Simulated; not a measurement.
## Phonon dispersion of Mg$_{3}$ZnO$_{4}$

All numbers below come from DFT PBE, scalar-relativistic, plane waves, PAW. Settings: 420 eV plane-wave cutoff, Γ-centred 6×6×6 mesh, fixed occupations. No spin polarisation. Phonons by linear response, acoustic sum rule imposed.

Relaxed structure:
```
CELL_PARAMETERS angstrom
4.60987 0.00000 0.00000
0.00000 4.60987 0.00000
0.00000 0.00000 4.60987
ATOMIC_POSITIONS crystal
Mg 0.50000 0.00000 0.00000
Mg 0.00000 0.00000 0.50000
Mg 0.00000 0.50000 0.00000
Zn 0.50000 0.50000 0.50000
O 0.75236 0.24764 0.75236
O 0.75236 0.75236 0.24764
O 0.24764 0.24764 0.24764
O 0.24764 0.75236 0.75236
```

The cell was found from a structure generator's guess, not taken from experiment.

Force constants from linear response on a 2×2×2 q mesh.

Path: Γ–X–M–Γ–R–X | R–M. Only the points of the 2×2×2 mesh were computed; the rest is interpolation, which is rough on so few points. On the mesh no mode is imaginary. Distance along the path (Å⁻¹), then the branches (cm⁻¹, negative for imaginary; the LO field is included):
```
0.000  0 0 0 178 178 180 242 242 242 382 382 398 452 452 471 498 498 498 499 499 514 514 515 651
0.170  42 42 58 180 180 184 243 243 247 380 380 388 449 449 462 495 498 498 500 500 512 516 531 649
0.341  80 80 112 181 181 197 249 249 259 357 374 374 442 442 460 488 498 498 501 501 505 519 558 643
0.511  111 111 150 176 176 222 260 260 272 313 366 366 436 436 468 482 495 498 498 502 502 521 582 633
0.681  125 125 162 170 170 260 266 266 271 277 361 361 434 434 477 479 485 499 499 502 502 522 593 627
0.852  123 130 147 180 183 234 256 266 278 296 358 358 431 433 477 483 485 498 501 501 504 523 591 620
1.022  118 128 144 184 192 212 252 272 285 309 352 353 425 428 468 493 495 497 499 504 513 528 583 602
1.193  115 120 154 161 171 239 256 279 292 304 349 350 419 420 462 490 496 505 505 508 529 536 569 579
1.363  118 118 143 158 162 258 258 280 295 295 348 351 416 416 461 489 495 507 507 511 548 548 552 562
1.604  97 135 150 166 184 229 255 262 301 308 349 353 417 426 464 491 497 498 506 506 523 549 554 595
1.845  66 119 147 178 196 215 224 249 294 330 363 370 420 437 465 488 495 499 502 502 516 544 545 628
2.086  34 65 92 179 182 189 239 244 257 371 378 390 433 446 465 496 497 499 500 500 514 528 530 646
2.327  0 0 0 178 178 180 242 242 242 382 382 398 452 452 471 498 498 498 499 499 514 514 515 651
2.474  27 27 64 179 179 185 239 246 246 380 380 396 445 445 470 498 498 498 499 499 517 520 520 649
2.769  74 74 153 175 175 219 231 269 269 347 347 389 426 426 465 496 498 498 502 502 525 534 534 631
3.064  105 105 150 158 158 182 230 230 316 342 342 400 431 431 458 493 496 496 502 502 529 532 532 593
3.360  112 112 117 144 144 145 161 161 352 353 353 441 447 447 460 491 492 492 496 496 527 527 527 541
3.628  112 112 115 142 143 144 155 160 353 353 354 445 446 449 462 491 492 492 496 496 525 525 532 534
3.869  117 121 128 154 167 173 177 222 338 340 350 403 435 443 455 492 495 496 498 500 519 523 561 566
4.109  123 132 138 163 198 207 217 287 292 308 341 376 430 436 464 493 495 495 499 501 510 524 583 600
4.350  125 127 154 170 183 249 250 267 279 289 356 363 433 434 478 481 483 498 501 502 502 522 592 623
4.471  111 111 111 139 139 139 152 152 354 354 354 450 450 450 468 491 491 491 495 495 526 526 526 526
4.641  113 113 119 140 152 152 154 168 352 352 354 442 442 447 455 491 493 493 495 498 530 531 531 535
4.812  115 115 136 141 157 186 186 206 341 341 352 417 428 428 454 490 495 498 498 503 540 540 540 548
4.982  117 117 142 152 161 228 228 251 318 318 350 377 419 419 458 489 495 504 504 509 547 547 549 558
5.152  118 118 143 158 162 258 258 280 295 295 348 351 416 416 461 489 495 507 507 511 548 548 552 562
```

Timing: the PBE phonon run behind this needed 2.3 min of wall time on 4 threads of Intel Xeon 6975P-C (Granite Rapids), with a peak memory of 2 GiB. Command: `dft run input.yaml --threads 4 --pin off --max-ram 8192MiB --backend cpu --events-out ev --progress --plain --runs-dir out`. The host was shared with other jobs. The program was a development build.
